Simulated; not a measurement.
Level of theory: DFT PBE, scalar-relativistic, plane waves, PAW. All cells share a 420 eV cutoff and Γ-centred k meshes spaced at most about 0.3 Å⁻¹ (about 0.25 or finer for metals, 2π included). No spin polarisation.

Temperature and zero-point effects are left out.

Question: Which of these relaxed structures of Sc₂Ta₃O is the lowest in energy?
A.

```xyz
6
Lattice="2.9822 1.7218 3.3082 -2.9822 1.7218 3.3082 0.0000 -3.4435 3.3082" Properties=species:S:1:pos:R:3 pbc="T T T"
Sc    0.0000    0.0000    1.1731
Sc    0.0000    0.0000    8.7516
Ta   -1.4911   -0.8609    3.3082
Ta    0.0000    1.7218    3.3082
Ta    1.4911   -0.8609    3.3082
O     0.0000    0.0000    4.9624
```

B.

```xyz
6
Lattice="2.9823 0.0000 0.0000 0.0000 2.9823 0.0000 0.0000 0.0000 12.3676" Properties=species:S:1:pos:R:3 pbc="T T T"
Sc    1.4912    0.0000    9.4818
Sc    0.0000    1.4912    2.8857
Ta    1.4912    0.0000    5.0622
Ta    0.0000    1.4912    7.3053
Ta    0.0000    0.0000    0.0000
O     1.4912    1.4912    0.0000
```

C.

```xyz
6
Lattice="-2.4479 2.4479 4.7091 2.4479 -2.4479 4.7091 2.4479 2.4479 -4.7091" Properties=species:S:1:pos:R:3 pbc="T T T"
Sc    0.0000    2.4479    0.0000
Sc    2.4479    0.0000    0.0000
Ta    0.0000    0.0000    2.6236
Ta    0.0000    0.0000    6.7947
Ta    0.0000    0.0000    0.0000
O     0.0000    0.0000    4.7091
```

Answer: B. The next of these, A, lies 290 meV/atom higher. Forms: B P-4m2; A R-3m; C I4/mmm. Counting Sc or Ta atoms around O (for each partner element, those within 1.25 times its shortest distance or 1.15 times the sum of covalent radii, where it is the nearest in units of that sum or under 1.3; a plus sign parts groups by distance over the sum of covalent radii): B has O 4; A has O 6; C has O 2+4. All come from invented guesses.

Spin–orbit coupling, which can matter for Ta, is left out. A magnetic state wasn't ruled out in cells without spin, among them P-4m2, R-3m, I4/mmm. Cells relaxed within their symmetry can be saddle points. Some types were kept out of the candidates beforehand, so the set may lack a known form.
